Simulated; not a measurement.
Level of theory: DFT PBE, scalar-relativistic, plane waves, PAW. Settings: cutoff 420 eV, Γ-centred meshes spaced at most about 0.3 Å⁻¹, and about 0.25 Å⁻¹ or finer for metals (2π included), Gaussian smearing. No spin polarisation.

Each guess is relaxed in cell and atoms at zero pressure, on a coarse mesh first where it starts far from rest and then on a converged one. The steps can't lower the symmetry of the start, but it can rise. Energies are static (0 K, no zero-point motion).

Two unrelaxed guesses for GaSbTe4:

A.

Space group P4/mmm (No. 123). a = 4.442 Å, b = 4.442 Å, c = 9.339 Å, α = 90.00°, β = 90.00°, γ = 90.00°
```json
{"atom": "Ga", "site": "1a", "symmetry": "4/mmm", "x": "0.0000", "y": "0.0000", "z": "0.0000"}
{"atom": "Sb", "site": "1d", "symmetry": "4/mmm", "x": "0.5000", "y": "0.5000", "z": "0.5000"}
{"atom": "Te", "site": "1c", "symmetry": "4/mmm", "x": "0.5000", "y": "0.5000", "z": "0.0000"}
{"atom": "Te", "site": "2h", "symmetry": "4mm", "x": "0.5000", "y": "0.5000", "z": "0.6918"}
{"atom": "Te", "site": "1b", "symmetry": "4/mmm", "x": "0.0000", "y": "0.0000", "z": "0.5000"}
```

B.

Space group Cmmm (No. 65). a = 9.098 Å, b = 9.146 Å, c = 4.425 Å, α = 90.00°, β = 90.00°, γ = 90.00°
```json
{"atom": "Ga", "site": "2d", "symmetry": "mmm", "x": "0.0000", "y": "0.0000", "z": "0.5000"}
{"atom": "Sb", "site": "2b", "symmetry": "mmm", "x": "0.5000", "y": "0.0000", "z": "0.0000"}
{"atom": "Te", "site": "4g", "symmetry": "2mm", "x": "0.8093", "y": "0.0000", "z": "0.0000"}
{"atom": "Te", "site": "4j", "symmetry": "m2m", "x": "0.5000", "y": "0.8017", "z": "0.5000"}
```

**Question.** Where do they end, and which end is lower?

**Answer.** B ends lower, by 115 meV/atom. A: P4/mmm at 30.7 Å³/atom → P4/mmm at 35.9 Å³/atom; B: Cmmm at 30.7 Å³/atom → Cmmm at 34.0 Å³/atom. Counting Sb or Te atoms around Ga (for each partner element, those within 1.25 times its shortest distance or 1.15 times the sum of covalent radii, where it is the nearest in units of that sum or under 1.3), the end of A has Ga 4 and the end of B has Ga 6. The end of A holds Te–Te units of three or more atoms (shortest 2.97 Å); in the end of B the shortest Te–Te distance is 3.60 Å. End of A. Conventional cell: a = 4.225 Å, c = 12.072 Å. Ga has 4 Te at 2.99 Å; Sb has 6 Te at 2.99–3.06 Å; Te on a site of symmetry 4/mmm is surrounded by 2 Te at 2.97 Å and 4 Ga at 2.99 Å; 2 more sites not described. End of B. Conventional cell: a = 9.659 Å, b = 9.883 Å, c = 4.276 Å. Around Ga lie 6 Te at 2.80–2.85 Å; around Sb lie 6 Te at 2.99–3.03 Å; Te on a site of symmetry 2mm is surrounded by 2 Ga at 2.80 Å and 1 Sb at 3.03 Å; 1 more site not described.

Ends held by symmetry can be saddle points. Neither end is the lowest form computed: that has space group P4/mmm (No. 123) and lies 13 meV/atom below the better end. Even the lowest of the cells shown lies +0.14 eV/atom against the elements. These runs have no spin–orbit coupling, which can matter for Sb and Te. Some structure types and database cells were kept out of the candidates from the start, so a known form may be missing.
